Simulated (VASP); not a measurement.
The system is Al2GaN3.

```
Al Ga N
1.0
     4.70922   -2.71979    0.04672
     4.64228    2.60379    0.04295
     0.04831   -0.00352    5.17621
Al Ga N
4 2 6
Direct
  0.83739 0.51010 0.01930
  0.48762 0.16756 0.00865
  0.51648 0.81219 0.50772
  0.19141 0.46483 0.48614
  0.19492 0.81494 0.98164
  0.82288 0.19499 0.51747
  0.20958 0.43820 0.88000
  0.48332 0.85367 0.85369
  0.82221 0.18478 0.90447
  0.15920 0.84691 0.40424
  0.48438 0.15292 0.35012
  0.81216 0.46853 0.39145
```

The cell was built by a generator and needn't be a form met in nature.

* Program: VASP 6.6.1
* Task: relaxation of cell and atoms
* Functional: PBE
* Potentials or basis: VASP PAW PBE potentials, release 64 (Al, Ga_d, N)
* Cutoff: 520 eV
* k mesh: 4 × 4 × 4
* Occupations: gaussian, width 0.05 eV
* Spin: no spin polarisation

At the start: pressure 16.6 GPa; volume 10.73 Å³/atom.

How do energy, volume and symmetry change on relaxing?

Over 26 steps the energy falls by 409.1 meV/atom and the volume is 11.00 Å³/atom (+2.5 %); space group Cmc2_1 (No. 36, to 0.05 Å).

The path:
| step | energy change (eV) | largest force (eV/Å) | pressure (GPa) | volume (Å³) |
| --- | --- | --- | --- | --- |
| 1 | 0.0000 | 14.0422 | 16.60 | 128.81 |
| 2 | -1.3159 | 3.0438 | -9.11 | 150.25 |
| 3 | -2.1626 | 2.7831 | -8.64 | 146.76 |
| 4 | -2.7487 | 2.6697 | -8.15 | 144.09 |
| 5 | -3.8424 | 2.1724 | -3.71 | 136.36 |
| 6 | -3.8428 | 2.3073 | -2.38 | 135.18 |
| 7 | -3.8522 | 2.1763 | -3.09 | 135.79 |
| 8 | -4.6509 | 1.4276 | -1.07 | 133.19 |
| 9 | -4.6526 | 1.4137 | -0.91 | 133.07 |
| 10 | -4.8600 | 0.5669 | 0.83 | 131.48 |
| 11 | -4.8602 | 0.5277 | 0.89 | 131.43 |
| 12 | -4.8950 | 0.2045 | -0.31 | 132.24 |
| 13 | -4.8950 | 0.2044 | -0.32 | 132.25 |
| 14 | -4.9037 | 0.1052 | -0.02 | 132.01 |
| 15 | -4.9050 | 0.1076 | 0.16 | 131.90 |
| 16 | -4.9073 | 0.0564 | 0.01 | 132.04 |
| 17 | -4.9073 | 0.0599 | -0.04 | 132.05 |
| 18 | -4.9082 | 0.0378 | -0.04 | 132.04 |
| 19 | -4.9085 | 0.0419 | -0.02 | 132.04 |
| 20 | -4.9085 | 0.0677 | -0.03 | 132.04 |
| 21 | -4.9086 | 0.0530 | -0.02 | 132.04 |
| 22 | -4.9090 | 0.0396 | 0.02 | 132.01 |
| 23 | -4.9090 | 0.0322 | 0.01 | 132.01 |
| 24 | -4.9090 | 0.0371 | 0.02 | 132.01 |
| 25 | -4.9090 | 0.0334 | 0.02 | 132.01 |
| 26 | -4.9091 | 0.0171 | 0.00 | 132.04 |

Final structure:
```cif
data_structure
_symmetry_space_group_name_H-M 'P 1'
_symmetry_Int_Tables_number 1
_cell_length_a 5.4681
_cell_length_b 5.4667
_cell_length_c 5.1020
_cell_angle_alpha 89.993
_cell_angle_beta 90.000
_cell_angle_gamma 59.971
_cell_volume 132.04
loop_
_atom_site_label
_atom_site_type_symbol
_atom_site_fract_x
_atom_site_fract_y
_atom_site_fract_z
_atom_site_occupancy
Al1 Al 0.83548 0.49462 0.00223 1
Al2 Al 0.49965 0.15893 0.00249 1
Al3 Al 0.50389 0.82599 0.50234 1
Al4 Al 0.16813 0.49035 0.50256 1
Ga1 Ga 0.17103 0.82328 0.00266 1
Ga2 Ga 0.83248 0.16166 0.50282 1
N1 N 0.16868 0.48296 0.87706 1
N2 N 0.51139 0.82560 0.87704 1
N3 N 0.82619 0.16810 0.89079 1
N4 N 0.17740 0.81683 0.39088 1
N5 N 0.49217 0.15931 0.37702 1
N6 N 0.83505 0.50200 0.37698 1
```

Cost: the PBE cell relaxation behind this (12 atoms in its input) needed 12 min of wall time on 2 MPI ranks of Intel Xeon Platinum 8488C (Sapphire Rapids). Command: `mpirun -np 2 vasp_std > vasp.out`. The host was shared with other jobs.
